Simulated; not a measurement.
**Thermal properties of MoWS4 from its phonons**

All numbers below come from DFT PBE, scalar-relativistic, plane waves, PAW. Cutoff 420 eV, 12×12×2 k-points (Γ-centred), fixed occupations. No spin polarisation. Phonons by linear response, acoustic sum rule imposed.

Relaxed structure:
```xyz
6
Lattice="3.1864 0.0000 0.0000 -1.5932 2.7595 0.0000 0.0000 0.0000 14.8464" Properties=species:S:1:pos:R:3 pbc="T T T"
Mo    1.5932    0.9198    0.0000
W     0.0000    1.8397    7.4232
S     1.5932    0.9198    5.8516
S     0.0000    1.8397    1.5622
S     1.5932    0.9198    8.9947
S     0.0000    1.8397   13.2842
```

The cell was found from a structure generator's guess, not taken from experiment. Spin–orbit coupling is left out, which matters for heavy elements. The q mesh is coarse, so values between its points are rough. Modes under 40 cm⁻¹ are poorly fixed. No dispersion correction is applied, so modes and constants that involve weak contacts between layers, chains or molecules come out too soft.

Force constants from linear response on a 3×3×1 q mesh, interpolated to a fine mesh.

Phonon density of states, in bins of 10 cm⁻¹:
| bin centre (cm⁻¹) | share of modes (%) |
| --- | --- |
| 5 | 0.1 |
| 15 | 0.3 |
| 25 | 0.4 |
| 35 | 0.5 |
| 45 | 0.6 |
| 55 | 0.7 |
| 65 | 0.8 |
| 75 | 1.0 |
| 85 | 1.1 |
| 95 | 1.3 |
| 105 | 1.6 |
| 115 | 1.9 |
| 125 | 2.6 |
| 135 | 4.4 |
| 145 | 2.5 |
| 155 | 2.4 |
| 165 | 3.7 |
| 175 | 3.0 |
| 185 | 0.5 |
| 195 | 0.4 |
| 205 | 0.6 |
| 215 | 1.2 |
| 225 | 1.7 |
| 235 | 0.0 |
| 245 | 0.0 |
| 255 | 0.0 |
| 265 | 0.0 |
| 275 | 0.5 |
| 285 | 1.8 |
| 295 | 3.2 |
| 305 | 3.3 |
| 315 | 4.4 |
| 325 | 5.4 |
| 335 | 9.6 |
| 345 | 6.8 |
| 355 | 7.9 |
| 365 | 5.6 |
| 375 | 2.7 |
| 385 | 3.9 |
| 395 | 7.3 |
| 405 | 2.5 |
| 415 | 0.6 |
| 425 | 0.4 |
| 435 | 0.3 |
| 445 | 0.3 |
| 455 | 0.2 |

(1) What is the zero-point energy per atom?

(2) How large are the vibrational entropy and heat capacity at 300 K?

(3) Tabulate them against temperature.

Results:

(1) 51.8 meV.

(2) S = 2.73 k_B and C_V = 2.55 k_B per atom, 85 % of the Dulong–Petit value.

(3)
```
T (K)  F_vib (meV/atom)  S (k_B/atom)  C_V (k_B/atom)
  100              49.8          0.66            1.07
  200              39.3          1.77            2.13
  300              19.7          2.73            2.55
  400              -7.2          3.49            2.73
  500             -40.1          4.11            2.82
  600             -77.8          4.63            2.88
  700            -119.7          5.08            2.91
  800            -165.1          5.47            2.93
  900            -213.8          5.81            2.94
 1000            -265.2          6.12            2.95
```

The PBE phonon run behind this took 13 min of wall time on one thread of Intel Xeon 6975P-C (Granite Rapids), with a peak memory of 1.7 GiB. Command: `dft run input.yaml --threads 1 --pin off --max-ram 2560MiB --backend cpu --events-out ev --progress --plain --runs-dir out`. The host was shared with other jobs. The program was a development build.
